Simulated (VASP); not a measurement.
Write the native input for VASP 6.6.1 that does the following.

* Task: electric field gradients
* Functional: PBE
* Potentials or basis: VASP PAW PBE potentials, release 64 (Te)
* Cutoff: 520 eV
* k mesh: 14 × 14 × 14
* Occupations: fermi-dirac, width 0.05 eV
* Spin: no spin polarisation
* Dipole correction: no
* Further INCAR settings: ALGO = Fast; EDIFF = 1e-08; NBANDS = 9

The structure of Te lies in POSCAR:

```
Te
1.0
   -1.9452744824      1.9452744824      1.9452744824
    1.9452744824     -1.9452744824      1.9452744824
    1.9452744824      1.9452744824     -1.9452744824
Te
1
Direct
    0.0000000000      0.0000000000      0.0000000000
```

This isn't the form of Te at room conditions, which is trigonal, of chains.

The cell isn't the ideal one: volume scaled by 1.03, PAW files.

These files were run (other wordings do the same):

INCAR

```
PREC = Accurate
ENCUT = 520
EDIFF = 1E-8
ISMEAR = -1
SIGMA = 0.05
LREAL = F
LASPH = T
NELM = 100
ALGO = Fast
ISIF = 2
LWAVE = F
LCHARG = F
GGA = PE
LEFG = T
NBANDS = 9
```

KPOINTS

```
regular mesh
0
Gamma
  14 14 14
```

Potentials or basis: VASP PAW PBE potentials, release 64 (Te).

Run with:

```bash
$ cat potpaw_PBE.64/Te/POTCAR > POTCAR
$ mpirun -np 1 vasp_std > vasp.out
```

Results of the run:

| Item | Value |
| --- | --- |
| Pressure | -1.6 GPa |
| Band gap on the k mesh | none (metal or under the smearing width) |

Wall time 25 s on 1 thread of Intel(R) Xeon(R) Platinum 8559C (Emerald Rapids), on a shared host, peak memory 0.16 GiB.
